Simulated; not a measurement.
Input

```yaml
crystal:
  lattice:
    - [-1.6042026719, 1.6042026719, 1.6042026719]
    - [1.6042026719, -1.6042026719, 1.6042026719]
    - [1.6042026719, 1.6042026719, -1.6042026719]
  atoms:
    - { symbol: Al, position: [0.0, 0.0, 0.0] }
hamiltonian:
  xc: revpbe
  pseudopotentials:
    kind: paw
    paw:
      Al: "pseudopotentials/Al.paw"
basis:
  ecutwfc: 420
  fft_grid_basis: typed
kpoints:
  mp_grid: { grid: [15, 15, 15], shift: [0, 0, 0] }
magnetization:
  spin_polarized: false
scf:
  occupations: { method: fermi_dirac, width: 0.1 }
  lower_state_search: "off"
output:
  stress: true
```

Output

```
Engine: dft, x86_64-unknown-linux-gnu
Pseudopotentials: kind: paw
Pseudopotential: Al, paw, valence charge 3, recommended cutoff 420 eV (normal) 
Functional definition: revPBE
  parameter kappa = 1.245
  parameter beta = 0.06672455060314922
  exchange = pbe_x(kappa = kappa, mu = beta*pi^2/3)
  correlation = pbe_c(beta = beta)
Crystal: 1 atoms, lattice volume = 16.513 Å³
Basis set: ecut = 420 eV, 321 PW (Γ)
Bands: 6, of which v1, the nominal top of the filled ones, is band 2 counted from 1 (1 counted from 0)
Symmetry: 48 space group operations
Space group: Im-3m (ITA 229), of the structure as read, at distance tolerance 2.5e-5 Å
k-points: 120 of 3375
Non-local potential: Al, projectors of the file, l = 0: 2, l = 1: 2, l = 2: 1
PAW form: soft (Blöchl's): semilocal exchange-correlation on the pseudo side does not see the compensation charge
PAW frozen core: Al, regenerated for the run's functional, and the local potential with it (the file was generated under x = pbe(κ = 0.804, μ = 0.2195149727645171), c = pbe(β = 0.06672455060314922))
PAW one-centre angular grid: Al, 110 points (default); XC on 64 Gauss nodes
Initial density: superposition of atomic densities (neutral atoms: chi_scale 0, normalization atom), corrected by the library's trained network
Initial wavefunctions: pseudopotential atomic-orbital guess
Functional: x = revpbe(κ = 1.245, μ = 0.2195149727645171), c = pbe(β = 0.06672455060314922)
SCF iter   1: F=—  HF=-539.529086 eV  |F-HF|=—  |Δ(HF+E_count)|=         —  Δρ=2.02e-3  dr2=6.80e-4  ethr=1.77e-3  ⟨swp⟩=4.5  Hψ=6174  notcnv=0
SCF iter   2: F=—  HF=-539.528898 eV  |F-HF|=—  |Δ(HF+E_count)|=   1.88e-4  Δρ=9.40e-4  dr2=1.45e-4  ethr=2.27e-5  ⟨swp⟩=1.0  Hψ=1680  notcnv=0
SCF iter   3: F=—  HF=-539.528854 eV  |F-HF|=—  |Δ(HF+E_count)|=   4.40e-5  Δρ=1.83e-5  dr2=2.50e-8  ethr=4.84e-6  ⟨swp⟩=1.8  Hψ=852  notcnv=0
SCF iter   4: F=—  HF=-539.528854 eV  |F-HF|=—  |Δ(HF+E_count)|=   1.83e-7  Δρ=2.94e-6  dr2=5.88e-10  ethr=8.33e-10  ⟨swp⟩=2.2  Hψ=900  notcnv=0
iter 5 did not close the SCF: its close was put off for the readings that it lacked (scf_convergence_deferred on its scf_iter line)
SCF iter   5: F=-539.528854 eV  HF=-539.528854 eV  |F-HF|=4.89e-12  |Δ(HF+E_count)|=  9.93e-10  Δρ=2.20e-7  dr2=3.43e-12  ethr=1.96e-11  ⟨swp⟩=2.0  Hψ=869  notcnv=0
SCF iter   6: F=-539.528854 eV  HF=-539.528854 eV  |F-HF|=0.00e0  |Δ(HF+E_count)|=  5.12e-12  Δρ=6.83e-9  dr2=3.36e-15  ethr=1.00e-12  ⟨swp⟩=1.0  Hψ=1746  notcnv=0
SCF 1 converged in 6 iterations: F = -539.528854 eV  dr2 = 3.36e-15
SCF converged after 6 iterations
Free energy (F): -539.528854 eV
Harris-Foulkes:  -539.528854 eV  (|F-HF|=0.00e0)
Internal energy: -539.514859 eV  (E = F + TS)
E sigma→0 (E₀):  -539.521856 eV
Entropy (-TS):   -0.013995 eV (-13.995 meV/atom)
Fermi energy:    8.015883 eV
--- Per-component energies (eV) ---
  E_band       = 10.859493
  E_kinetic    = 22.697784
  E_local      = 10.140944  (includes V_loc(G=0)·N_el)
  E_nonlocal   = 10.203480
  E_hartree    = 0.067632
  E_xc         = -39.801139
  E_vxc        = -28.851856  (∫ρ·V_xc dr)
  E_paw        = -469.309594  (= ΣΔE_a)
  E_vpaw       = -3.466123  (= ΣTr[D̂ρ^β])
  E_aug_tail   = -0.000001  (compensation charges beyond the density's cutoff)
  E_ewald      = -73.499604
  E_core_change = -0.014361  (= ΣΔE_core)
  E_smearing   = -0.013995  (= −TS)
  E_closure    = 0.000000  (closes the sum)
  Σ components = -539.528854   (vs F -539.528854, Δ=0.00e0)
--- Stress (GPa, compression-positive) ---
        2.860806       0.000000      -0.000000
       -0.000000       2.860806       0.000000
       -0.000000       0.000000       2.860806
  P = ⅓ Tr σ = 2.8608 GPa (28.608 kbar)
```

The revPBE equation of state behind this needed 0.46 s of wall time on 2 threads (processor not recorded). The program was a development build.
